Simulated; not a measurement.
This input for LaTe in the CsCl-type structure was spoiled on purpose:

```yaml
crystal:
  lattice:
    - [3.938392992, 0.0, 0.0]
    - [0.0, 3.938392992, 0.0]
    - [0.0, 0.0, 3.938392992]
  atoms:
    - { symbol: La, position: [0.0, 0.0, 0.0] }
    - { symbol: Te, position: [0.5, 0.5, 0.5] }
basis:
  ecutwfc: 420
  ecutrho_ratio: 4
kpoints:
  mp_grid: { grid: [10, 10, 10], kspacing: 0.3 }
hamiltonian:
  xc: pbe
scf:
  occupations: { method: gaussian, width: 0.05 }
  max_iter: 80
output:
  forces: true
  stress: true
```

Launched as:
```sh
dft run input.yaml --threads 2 --pin off --max-ram 2662MiB --backend cpu --events-out ev --progress --plain --runs-dir out
```

Task: What is wrong with it?

Result: Both a mesh and a spacing. Against the sound input: kpoints.mp_grid.kspacing: 0.3 (the cap on iterations is only a precaution).

What the program printed:

```
Error: invalid value for `kpoints.mp_grid.kspacing`: mutually exclusive with `grid` — set one or the other
```

The input was refused before any iteration. Run time: 0.05 s on 2 threads of Arm Neoverse V2, on a shared host, peak memory 0.083 GiB. The run before the change (PBE, 420 eV, 10×10×10 mesh) gave:

```tsv
run	P (GPa)	gap on the mesh (eV)	cell moment (μB)	largest force component (eV/Å)
sound	-0.1	metal	–	0.000
```

The start was a prototype's sites filled with these elements. The Crystallography Open Database lists the compound in space group Fm-3m (rock salt), so this is a trial structure.

Of that run: The cell is a metal with an odd number of electrons, and spin polarisation wasn't tried.
